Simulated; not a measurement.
ZrO2 with Se replacing O: Gradients around a point defect

Defect: Se replacing O, neutral cell, 48 atoms; a supercell of ZrO2 (space group Pca2_1) built from a COD entry, with the ions relaxed around the defect (PBE).

```cif
data_structure
_symmetry_space_group_name_H-M 'P 1'
_symmetry_Int_Tables_number 1
_cell_length_a 8.8954
_cell_length_b 8.8954
_cell_length_c 8.8954
_cell_angle_alpha 107.499
_cell_angle_beta 110.537
_cell_angle_gamma 110.396
_cell_volume 541.36
loop_
_atom_site_label
_atom_site_type_symbol
_atom_site_fract_x
_atom_site_fract_y
_atom_site_fract_z
_atom_site_occupancy
Zr1 Zr 0.74708 0.86442 0.84948 1
Zr2 Zr 0.23641 0.31848 0.88472 1
Zr3 Zr 0.24416 0.86092 0.35535 1
Zr4 Zr 0.74940 0.36559 0.35553 1
Zr5 Zr 0.26733 0.14149 0.16890 1
Zr6 Zr 0.74628 0.62766 0.13399 1
Zr7 Zr 0.76726 0.13671 0.64529 1
Zr8 Zr 0.28220 0.69370 0.66304 1
Zr9 Zr 0.50557 0.61480 0.36987 1
Zr10 Zr 0.98117 0.07306 0.34419 1
Zr11 Zr 0.01096 0.61168 0.86982 1
Zr12 Zr 0.53246 0.12815 0.87800 1
Zr13 Zr 0.50334 0.39804 0.63879 1
Zr14 Zr 0.97906 0.85782 0.62226 1
Zr15 Zr 0.99716 0.39234 0.13510 1
Zr16 Zr 0.48980 0.89928 0.13143 1
O17 O 0.89244 0.74566 0.77589 1
O18 O 0.43486 0.28088 0.80432 1
O19 O 0.41337 0.76758 0.28042 1
O20 O 0.89377 0.24676 0.26383 1
O21 O 0.23159 0.37411 0.19638 1
O22 O 0.71233 0.86144 0.20970 1
O23 O 0.73576 0.37393 0.71626 1
O24 O 0.24729 0.91515 0.71201 1
O25 O 0.47739 0.51392 0.10227 1
O26 O 0.98129 0.00775 0.10247 1
O27 O 0.98748 0.56642 0.59248 1
O28 O 0.48951 0.01048 0.60483 1
O29 O 0.66706 0.63501 0.89725 1
O30 O 0.13516 0.08844 0.89963 1
O31 O 0.17168 0.62826 0.39478 1
O32 O 0.67536 0.13812 0.40290 1
Se33 Se 0.19218 0.38248 0.61686 1
O34 O 0.72493 0.87633 0.61158 1
O35 O 0.74046 0.38819 0.12184 1
O36 O 0.22971 0.88728 0.12361 1
O37 O 0.52251 0.37017 0.39654 1
O38 O 0.00438 0.84217 0.36472 1
O39 O 0.02749 0.37054 0.87821 1
O40 O 0.53944 0.89079 0.90117 1
O41 O 0.27044 0.12894 0.41154 1
O42 O 0.74931 0.62631 0.38820 1
O43 O 0.78464 0.14111 0.90082 1
O44 O 0.26643 0.67462 0.89962 1
O45 O 0.48057 0.62187 0.60072 1
O46 O 0.97542 0.07948 0.59458 1
O47 O 0.98173 0.60853 0.09139 1
O48 O 0.47638 0.12515 0.09741 1
```

Atoms are numbered from 1 in the order listed; like atoms form one site, named after its first atom.

The defect sits at fractional position (0.1922, 0.3825, 0.6169).

All values are calculated (DFT, r2SCAN, plane waves and PAW, scalar-relativistic, 500 eV cutoff, Γ-centred 3×3×3 k-points, Fermi–Dirac smearing 0.01 eV), not measured.

V_zz is the principal component of the electric field gradient with the largest magnitude, η = (V_xx − V_yy)/V_zz and C_Q = eQV_zz/h.

Moments used: Q(91Zr) = -176.0 mb; Q(17O) = -25.58 mb. A dash for C_Q marks nuclei without such a moment.

The last gradient column comes from a run on the pure host: its own cell of 12 atoms at the same lattice, r2SCAN, 5×5×5 k-points, ions relaxed with PBE. Small differences can come from the two k-meshes.

(1) List the sites by distance from the defect with their parameters.

Answers

(1) The run is not spin-polarised.

```tsv
site	atoms alike	distance (Å)	to the next image (Å)	V_zz (10²¹ V/m²)	η	C_Q (MHz)	V_zz (η) in the pure host
Se	1	0.00	8.90	4.28	0.56	–	O 2.22 (0.22)
Zr8	1	2.45	6.56	10.83	0.58	-46.1	4.49 (0.82)
Zr10	1	2.48	6.56	7.30	0.48	-31.1	4.49 (0.82)
Zr2	1	2.54	6.53	-11.39	0.57	48.5	4.49 (0.82)
O46	1	2.61	7.14	-3.02	0.84	1.87	2.22 (0.22)
Zr13	1	2.66	6.25	5.52	0.53	-23.5	4.49 (0.82)
O44	1	2.69	7.14	-1.73	0.96	1.07	2.22 (0.22)
O45	1	2.79	7.32	2.50	0.46	-1.55	2.22 (0.22)
O18	1	2.83	6.98	2.93	0.59	-1.81	-2.62 (0.66)
O20	1	2.83	6.78	-2.91	0.51	1.80	-2.62 (0.66)
O27	1	2.84	6.75	2.67	0.72	-1.65	-2.62 (0.66)
O41	1	2.90	7.06	1.52	0.47	-0.939	2.22 (0.22)
Zr11	1	3.73	6.14	9.37	0.37	-39.9	4.49 (0.82)
Zr3	1	4.79	5.39	-5.47	0.40	23.3	4.49 (0.82)
O48	1	5.47	5.67	-1.81	0.63	1.12	2.22 (0.22)
```

The nearest sites are listed, then the nearest (where missing) and the farthest of each element, and those where the tensor moves most: 15 of 48 sites, with |V_zz| up to 8.53 on the others.

Against the pure host, among the host's own atoms, the gradient tensor moves most on Zr2 at 2.54 Å, by 11.45 along its most changed direction (V_zz from 4.49 to -11.39, now along another axis); on O48, the farthest listed (5.47 Å), it moves by 1.38. On Zr10, Zr2, O46, O44, O18, O27, Zr11, Zr3 and O48 the largest value lies along another axis than in the host, so the two V_zz can't be compared directly.

The impurity has 4 Zr at 2.45–2.66 Å.

The defect repeats with the cell of 48 atoms, so it feels its images. O48 lies about as near to a second image as to the first, so V_zz and η there (zeros too) aren't those beside a lone defect. Without spin–orbit coupling (the program notes it for Zr) the gradients can shift by some per cent, and by up to a factor of two, as the program warns. The cell keeps the host's lattice, and with the defect in it the r2SCAN pressure is 10 GPa. Where η is near 1 the sign of V_zz means little.

Timing: of two timed runs behind this (inputs of 12 to 48 atoms), the shorter took 76 s of wall time and the longer 2.6 min, on 1 to 4 threads of AMD EPYC 7R43 (Zen 3) or Arm Neoverse V1. Launch command of the longer: `dft run input.yaml --threads 4 --pin off --max-ram 8192MiB --backend cpu --events-out ev --progress --plain --runs-dir out`. The machines were shared, so the times are rough. The program was a development build.
